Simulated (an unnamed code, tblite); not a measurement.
## A script for TlCl (GFN2-xTB)

These are simulated results from tblite 0.8.0, not measurements. The cell was built from a prototype and was relaxed with r2SCAN in plane waves (unnamed code). Not every such cell is a known phase. All runs are without spin polarisation.

It is cubic, Fm-3m (No. 225); conventional cell a = 6.433 Å, 33.27 Å³ an atom. Tl is surrounded by 6 Cl at 3.22 Å; Cl is surrounded by 6 Tl at 3.22 Å.

tblite solves periodic systems at the zone centre alone, so the script builds a cluster of 2×2×2 conventional cells (64 atoms), which folds in a coarse mesh of k points.

Input script:

```python
import json
from ase import Atoms
from ase.build import make_supercell
from ase.units import Bohr, GPa, Hartree
from tblite.interface import Calculator

atoms = Atoms(['Tl', 'Cl'],
              cell=[[0.0, 3.216356, 3.216356], [3.216356, -0.0, 3.216356], [3.216356, 3.216356, 0.0]],
              scaled_positions=[[-0.0, 0.0, 0.0], [0.5, 0.5, 0.5]],
              pbc=True)
cluster = make_supercell(atoms, [[-2, 2, 2], [2, -2, 2], [2, 2, -2]])
calc = Calculator('GFN2-xTB', cluster.numbers, cluster.positions / Bohr, lattice=cluster.cell[:] / Bohr, periodic=cluster.pbc)
calc.set('temperature', 0.02 / Hartree)
calc.set('max-iter', 150)
res = calc.singlepoint()
levels = res.get('orbital-energies') * Hartree
nv = round(res.get('orbital-occupations').sum() / 2)
cells = len(cluster) // len(atoms)
out = {'energy_per_cell': res.get('energy') * Hartree / cells, 'homo': levels[nv - 1], 'lumo': levels[nv],
       'stress': (-res.get('virial') * Hartree / cluster.get_volume() / GPa).tolist(), 'charges': res.get('charges')[:len(atoms)].tolist(), 'electrons': 2 * nv / cells}
json.dump(out, open('results.json', 'w'))
for key, value in out.items():
    print(key, value)
```

Command: `python run.py`.

Output:

```
------------------------------------------------------------
  cycle        total energy    energy error   density error
------------------------------------------------------------
      1     -196.0102988798  -1.9610001E+02   1.5036498E-01
      2     -179.1236809738   1.6886618E+01   2.7535478E-01
      3     -199.8320174988  -2.0708337E+01   6.2128436E-02
      4     -200.4721958525  -6.4017835E-01   2.2116965E-02
      5     -200.5741205340  -1.0192468E-01   1.0142288E-02
      6     -200.5967335841  -2.2613050E-02   1.6262274E-03
      7     -200.5971871064  -4.5352237E-04   8.7305059E-04
      8     -200.5973621937  -1.7508730E-04   7.6752592E-05
      9     -200.5973635437  -1.3499353E-06   3.1088877E-07
     10     -200.5973635436   3.2116532E-11   4.5257077E-07
------------------------------------------------------------

energy_per_cell -170.5791342142642
homo -12.04720321411274
lumo -8.308547902207744
stress [[-5.275578957353185, -2.0550004403399403e-15, 1.1776150955177359e-16], [-2.0735069091287554e-15, -5.275578957353167, -9.762544720899038e-16], [9.929358956868985e-17, -9.719127138035121e-16, -5.275578957353133]]
charges [0.09479741884488835, -0.09476072569209254]
electrons 10.0
```

The cycle table is in hartree for the whole cluster, and the lines after it are in eV (the energy for one cell). The printed stress is in GPa and positive in compression, and the pressure is its mean diagonal.

GFN2-xTB gives a gap of 3.74 eV. On the same cell, plane-wave PBE (unnamed code, 8×8×8 k points and the special points) gives a gap of 2.41 eV and r2SCAN a gap of 2.71 eV; on shared hosts these took about 2.2 and 6 core-seconds on the 2-atom cell. Spin-orbit coupling, left out in all these runs, can cut or reorder the gap by tenths of an eV, up to about 1 eV with Pb or Bi. xTB was fitted to molecules, so gaps, charges and pressures of solids can be far off, and the gap also depends on the size of the cluster.

The same script was run on cells scaled at fixed shape and fractional coordinates:

| volume (Å³/atom) | energy (meV/atom) | pressure (GPa, positive in compression) | gap (eV) |
| --- | --- | --- | --- |
| 29.28 | -119.0 | -0.62 | 4.67 |
| 31.28 | -73.7 | -5.73 | 4.18 |
| 33.27 | 0.0 | -5.28 | 3.74 |
| 35.27 | 87.2 | -9.06 | 3.34 |
| 37.27 | 208.8 | -10.14 | 2.98 |

The minimum lies beyond the smallest of these volumes.

xTB was fitted mostly to molecules, and a small cluster samples few k points, so gaps, pressures and kinks along a curve can be far from a solid's.

Spin-orbit coupling is left out; in compounds of Pb, Bi, Tl or Hg it can lower a gap by up to about 1 eV, split its edges or invert the bands.
